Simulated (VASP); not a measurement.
# ZrH6 (Pm-3m) in VASP: notebook

Runs on ZrH6. Level: PBE. Tasks: single point, relaxation of cell and atoms.

Everything below comes from runs of VASP 6.6.1. Logs are shortened: lines on timing, memory, paths and dates and some standing lists are left out, and cuts for length are marked.

## (1) The cell of the first run

It takes space group Pm-3m (No. 221, cubic). The conventional cell has a = 3.369 Å, b = 3.369 Å, c = 3.369 Å, α = 90.00°, β = 90.00°, γ = 90.00°. Zr (site symmetry m-3m) has 24 H at 2.44 Å as nearest neighbours. H (site symmetry 4mm) is surrounded by 1 H at 1.02 Å.

The cell was built by a generator and needn't be a form met in nature.

## (2) Single point, PBE (species swapped into the SmB6 type (Pm-3m, No. 221))

File INCAR:

```
PREC = Accurate
ENCUT = 520
EDIFF = 1E-6
ISMEAR = 0
SIGMA = 0.1
LREAL = F
LASPH = T
NELM = 100
ALGO = Normal
ISIF = 2
LWAVE = F
LCHARG = T
GGA = PE
LELF = T
LVHAR = T
NBANDS = 18
```

File KPOINTS:

```
regular mesh
0
Gamma
  12 12 12
```

File POSCAR:

```
ZrH6
1.0
    3.3688986173      0.0000000000      0.0000000000
    0.0000000000      3.3688986173      0.0000000000
    0.0000000000      0.0000000000      3.3688986173
Zr H
1 6
Direct
    0.5000000000      0.5000000000      0.5000000000
    0.0000000000      0.0000000000      0.3488099620
    0.0000000000      0.0000000000      0.6511900380
    0.3488099620      0.0000000000      0.0000000000
    0.6511900380      0.0000000000      0.0000000000
    0.0000000000      0.3488099620      0.0000000000
    0.0000000000      0.6511900380      0.0000000000
```

Potentials or basis: VASP PAW PBE potentials, release 64 (Zr_sv, H).

Launch:

```console
$ cat potpaw_PBE.64/Zr_sv/POTCAR potpaw_PBE.64/H/POTCAR > POTCAR
$ mpirun -np 1 vasp_std > vasp.out
```

OUTCAR:

```text
PREC = Accurate
   ENCUT = 520
   EDIFF = 1E-6
   ISMEAR = 0
   LREAL = F
   LASPH = T
   NELM = 100
   ISIF = 2
   GGA = PE

 ion  position               nearest neighbor table
   1  0.500  0.500  0.500-
   2  0.000  0.000  0.349-
   3  0.000  0.000  0.651-
   4  0.349  0.000  0.000-
   5  0.651  0.000  0.000-
   6  0.000  0.349  0.000-
   7  0.000  0.651  0.000-

  LATTYP: Found a simple cubic cell.
 ALAT       =     3.3688986173

  Lattice vectors:

 A1 = (   3.3688986173,   0.0000000000,   0.0000000000)
 A2 = (   0.0000000000,   3.3688986173,   0.0000000000)
 A3 = (   0.0000000000,   0.0000000000,   3.3688986173)

Analysis of symmetry for initial positions (statically):
=====================================================================
 Subroutine PRICEL returns:
 Original cell was already a primitive cell.

 Routine SETGRP: Setting up the symmetry group for a
 simple cubic supercell.

 Subroutine GETGRP returns: Found 48 space group operations
 (whereof 48 operations were pure point group operations)
 out of a pool of 48 trial point group operations.

The static configuration has the point symmetry O_h .

Analysis of symmetry for dynamics (positions and initial velocities):
=====================================================================
 Subroutine PRICEL returns:
 Original cell was already a primitive cell.

 Routine SETGRP: Setting up the symmetry group for a
 simple cubic supercell.

 Subroutine GETGRP returns: Found 48 space group operations
 (whereof 48 operations were pure point group operations)
 out of a pool of 48 trial point group operations.

The dynamic configuration has the point symmetry O_h .

 Subroutine INISYM returns: Found 48 space group operations
 (whereof 48 operations are pure point group operations),
 and found     1 'primitive' translations

----------------------------------------------------------------------------------------

                                     Primitive cell

  volume of cell :      38.2352

  direct lattice vectors                    reciprocal lattice vectors
     3.368898617  0.000000000  0.000000000     0.296832916  0.000000000  0.000000000
     0.000000000  3.368898617  0.000000000     0.000000000  0.296832916  0.000000000
     0.000000000  0.000000000  3.368898617     0.000000000  0.000000000  0.296832916

  length of vectors
     3.368898617  3.368898617  3.368898617     0.296832916  0.296832916  0.296832916

  position of ions in fractional coordinates (direct lattice)
     0.500000000  0.500000000  0.500000000
     0.000000000  0.000000000  0.348809962
     0.000000000  0.000000000  0.651190038
     0.348809962  0.000000000  0.000000000
     0.651190038  0.000000000  0.000000000
     0.000000000  0.348809962  0.000000000
     0.000000000  0.651190038  0.000000000

  ion indices of the primitive-cell ions
   primitive index   ion index
                 1           1
                 2           2
                 3           3
                 4           4
                 5           5
                 6           6
                 7           7

----------------------------------------------------------------------------------------

 KPOINTS: regular mesh

Automatic generation of k-mesh.
 Grid dimensions read from file:
 generate k-points for:   12   12   12

 Generating k-lattice:

  Cartesian coordinates                     Fractional coordinates (reciprocal lattice)
     0.024736076  0.000000000  0.000000000     0.083333333  0.000000000  0.000000000
     0.000000000  0.024736076  0.000000000     0.000000000  0.083333333  0.000000000
     0.000000000  0.000000000  0.024736076     0.000000000  0.000000000  0.083333333

  Length of vectors
     0.024736076  0.024736076  0.024736076

  Shift w.r.t. Gamma in fractional coordinates (k-lattice)
     0.000000000  0.000000000  0.000000000

 Subroutine IBZKPT returns following result:
 ===========================================

 Found     84 irreducible k-points:

 Following reciprocal coordinates:
            Coordinates               Weight
  0.000000  0.000000  0.000000      1.000000
  0.083333  0.000000  0.000000      6.000000
  0.166667  0.000000  0.000000      6.000000
  0.250000  0.000000  0.000000      6.000000
  0.333333  0.000000  0.000000      6.000000
  0.416667  0.000000  0.000000      6.000000
[... 16 lines left out ...]
  0.333333  0.333333  0.000000     12.000000
  0.416667  0.333333  0.000000     24.000000
 [... further k-points ...]
   k-points           NKPTS =     84   k-points in BZ     NKDIM =     84   number of bands    NBANDS=     18
   number of dos      NEDOS =    301   number of ions     NIONS =      7
   total plane-waves  NPLWV =  21952
   dimension x,y,z NGX =    28 NGY =   28 NGZ =   28
   dimension x,y,z NGXF=    56 NGYF=   56 NGZF=   56
   ions per type =               1   6
   NGX,Y,Z   is equivalent  to a cutoff of  13.82, 13.82, 13.82 a.u.
   NGXF,Y,Z  is equivalent  to a cutoff of  27.63, 27.63, 27.63 a.u.
 SYSTEM =  unknown system
   PREC   = accura    normal or accurate (medium, high low for compatibility)
   ISTART =      0    job   : 0-new  1-cont  2-samecut
   ICHARG =      2    charge: 1-file 2-atom 10-const
   ISPIN  =      1    spin polarized calculation?
   LNONCOLLINEAR =      F non collinear calculations
   LSORBIT =      F    spin-orbit coupling
   LASPH  =      T    aspherical Exc in radial PAW
   ENCUT  =  520.0 eV  38.22 Ry    6.18 a.u.   6.26  6.26  6.26*2*pi/ulx,y,z
   NELM   =    100;   NELMIN=  2; NELMDL= -5     # of ELM steps
   EDIFF  = 0.1E-05   stopping-criterion for ELM
[... 8 lines left out ...]
   TEBEG  =    0.0;   TEEND  =   0.0 temperature during run
   PSTRESS=    0.0 pullay stress
   NELECT =      18.0000    total number of electrons
   NUPDOWN=      -1.0000    fix difference up-down
   EMIN   =  10.00;   EMAX   =-10.00  energy-range for DOS
   EFERMI =   0.00;   METHOD = LEGACY
   ISMEAR =     0;   SIGMA  =   0.10  broadening in eV -4-tet -1-fermi 0-gaus
   EFERMI_NEDOS =   21; number of points for ismear=-14 and -15
   IALGO  =     38    algorithm
   IMIX   =      4    mixing-type and parameters
     AMIX     =   0.40;   BMIX     =  1.00
     AMIX_MAG =   1.60;   BMIX_MAG =  1.00
  volume/ion in A,a.u.               =       5.46        36.86
  Fermi-wavevector in a.u.,A,eV,Ry     =   1.273536  2.406633 22.067190  1.621893
  Thomas-Fermi vector in A             =   2.406353
   LORBIT       =      0    0 simple, 1 ext, 2 COOP (PROOUT), +10 PAW based schemes
   GGA     = PE    functional components
   LHFCALC =     F    Hartree Fock is set to
   AEXX    =    0.0000 exact exchange contribution
   IVDW    =     0    specifies the selected vdW correction
   LEPSILON=     F    determine dielectric tensor
   LRPA    =     F    only Hartree local field effects (RPA)
 non-spin polarized calculation
 Gauss-broadening in eV      SIGMA  =   0.10
  energy-cutoff  :      520.00
  volume of cell :       38.24
 maximum number of plane-waves:      1064
 NGX is ok and might be reduce to    28
   NGX = 13   NGY = 13   NGZ = 13

 number of electron      17.9999997 magnetization

 Free energy of the ion-electron system (eV)
  ---------------------------------------------------
  ext. energy  EPLUGINS =         0.00000000
  ---------------------------------------------------
  free energy    TOTEN  =       -25.10852430 eV

  energy without entropy =      -25.10346685  energy(sigma->0) =      -25.10599558

 E-fermi :   7.9946     XC(G=0): -11.2814

 val. band max:        7.9900703910   @ k =   0.1667   0.0000   0.0000
 cond. band min:       8.0204019747   @ k =   0.2500   0.0000   0.0000
 fundamental gap:      0.0303315836
 Fermi energy:         7.9946093556

 k-point     1 :       0.0000    0.0000    0.0000
  band No.  band energies     occupation
      1     -41.7217      2.00000
      2     -19.6375      2.00000
      3     -19.6375      2.00000
      4     -19.6375      2.00000
      5      -6.2954      2.00000
      6       1.6178      2.00000
[... 10 lines left out ...]
     17      20.7384      0.00000
     18      20.7384      0.00000

 k-point     2 :       0.0833    0.0000    0.0000
  band No.  band energies     occupation
      1     -41.7198      2.00000
      2     -19.6661      2.00000
      3     -19.6351      2.00000
      4     -19.6351      2.00000
      5      -6.1977      2.00000
      6       1.4619      2.00000
[... 10 lines left out ...]
     17      20.8245      0.00000
     18      20.8255      0.00000

 k-point     3 :       0.1667    0.0000    0.0000
  band No.  band energies     occupation
      1     -41.7145      2.00000
      2     -19.7435      2.00000
      3     -19.6286      2.00000
      4     -19.6286      2.00000
      5      -5.9119      2.00000
      6       0.9869      2.00000
[... 10 lines left out ...]
     17      20.1269      0.00000
     18      20.3744      0.00000

 k-point     4 :       0.2500    0.0000    0.0000
  band No.  band energies     occupation
      1     -41.7074      2.00000
      2     -19.8470      2.00000
      3     -19.6196      2.00000
      4     -19.6196      2.00000
      5      -5.4607      2.00000
      6       0.2365      2.00000
[... 375 lines left out ...]
      4     -19.5853      2.00000
      5      -3.6200      2.00000
      6      -1.2071      2.00000
[... 10 lines left out ...]
     17      17.7979      0.00000
     18      18.5301      0.00000

 k-point    23 :       0.3333    0.3333    0.0000
  band No.  band energies     occupation
      1     -41.6794      2.00000
      2     -19.9057      2.00000
      3     -19.8869      2.00000
      4     -19.5855      2.00000
      5      -3.9309      2.00000
      6       0.0362      2.00000
[... 10 lines left out ...]
     17      18.4872      0.00000
     18      18.8446      0.00000

 k-point    24 :       0.4167    0.3333    0.0000
  band No.  band energies     occupation
      1     -41.6743      2.00000
      2     -19.9640      2.00000
      3     -19.8831      2.00000
      4     -19.5793      2.00000
      5      -3.5724      2.00000
      6      -0.5499      2.00000
[... 10 lines left out ...]
     17      17.7657      0.00000
     18      18.4432      0.00000

 [... further k-points ...]

------------------------ aborting loop because EDIFF is reached ----------------------------------------

  FORCE on cell =-STRESS in cart. coord.  units (eV):
  Direction    XX          YY          ZZ          XY          YZ          ZX
  --------------------------------------------------------------------------------------
  -------------------------------------------------------------------------------------
  Total       -0.0646708     -0.0646708     -0.0646708      0.0000000      0.0000000      0.0000000
  in kB       -2.7099119     -2.7099119     -2.7099119      0.0000000      0.0000000      0.0000000
  external PRESSURE =      -2.7099119 kB  Pullay stress =       0.0000000 kB

 VOLUME and BASIS-vectors are now :
 -----------------------------------------------------------------------------
  energy-cutoff  :      520.00
  volume of cell :       38.24
      direct lattice vectors                 reciprocal lattice vectors
     3.368898617  0.000000000  0.000000000     0.296832916  0.000000000  0.000000000
     0.000000000  3.368898617  0.000000000     0.000000000  0.296832916  0.000000000
     0.000000000  0.000000000  3.368898617     0.000000000  0.000000000  0.296832916

 POSITION                                       TOTAL-FORCE (eV/Angst)
 -----------------------------------------------------------------------------------
      1.68445      1.68445      1.68445         0.000000     -0.000000     -0.000000
      0.00000      0.00000      1.17511         0.000000     -0.000000      0.004267
      0.00000      0.00000      2.19379        -0.000000     -0.000000     -0.004267
      1.17511      0.00000      0.00000         0.004267     -0.000000     -0.000000
      2.19379      0.00000      0.00000        -0.004267     -0.000000      0.000000
      0.00000      1.17511      0.00000         0.000000      0.004267     -0.000000
      0.00000      2.19379      0.00000         0.000000     -0.004267      0.000000
 -----------------------------------------------------------------------------------
    total drift:                                0.000000      0.000000      0.000000

  FREE ENERGIE OF THE ION-ELECTRON SYSTEM (eV)
  ---------------------------------------------------
  free  energy   TOTEN  =       -25.1085243040 eV

  energy  without entropy=      -25.1034668549  energy(sigma->0) =      -25.10599558
```

Wall time 37 s (1 thread of Intel Xeon Platinum 8559C (Emerald Rapids), shared host); peak memory 0.18 GiB.

Results:

- Free energy: -25.1085 eV
- Pressure: -0.3 GPa
- Largest force: 0.004 eV/Å
- Band gap on the k mesh: none (metal or under the smearing width)

Forces on the atoms (eV/Å):
```
Zr   0.000  0.000  0.000
H    0.000  0.000  0.004
H    0.000  0.000 -0.004
H    0.004  0.000  0.000
H   -0.004  0.000  0.000
H    0.000  0.004  0.000
H    0.000 -0.004  0.000
```

[end of part 1 of 2]
